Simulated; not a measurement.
Lu2Se3:

```
CELL_PARAMETERS angstrom
4.05058 0.00000 0.00000
-2.02529 3.50791 0.00000
0.00000 0.00000 10.60520
ATOMIC_POSITIONS crystal
Lu 0.66667 0.33333 0.17519
Lu 0.33333 0.66667 0.82481
Se 0.66667 0.33333 0.69599
Se 0.33333 0.66667 0.30401
Se 0.00000 0.00000 0.00000
```

The cell was built by a generator and needn't be a form met in nature.

Base run:

| Property | Result |
| --- | --- |
| Program | unnamed code |
| Functional | PBEsol |
| Potentials or basis | built-in PAW |
| Cutoff | 420 eV (not typed: the program's choice for these potentials) |
| k mesh | 6 × 6 × 3 |
| Occupations | fermi-dirac, width 0.05 eV |
| Spin | no spin polarisation |

Its results: band gap on the k mesh 1.86 eV, indirect (least direct gap 2.45 eV); pressure -2.4 GPa.

Problem. The run is repeated on the same cell with these changes: functional from PBEsol to PBE. What comes out?

Solution. Band gap on the k mesh 1.94 eV, indirect (least direct gap 2.55 eV); pressure 0.0 GPa.

PBE binds less tightly than PBEsol, so the same cell stands under more pressure.

Caveats: spin-orbit coupling is left out, which moves the levels of the heavy elements; this functional lacks dispersion, which binds the layers, so the pressure and a relaxed spacing across them are unreliable; the PAW data sets come from PBE, with cores solved anew for the run's functional, which leaves a small shift of forces and pressure (some runs).

Wall times with 5 atoms in the input: PBEsol band structure, 34 s; PBE band structure, 54 s. They ran on 2 threads of Arm Neoverse N1. Launch command: `dft run input.yaml --threads 2 --pin off --max-ram 5632MiB --backend cpu --events-out ev --progress --plain --runs-dir out`. Each time covers all that its run computed. The hosts were shared with other jobs. The program was a development build.
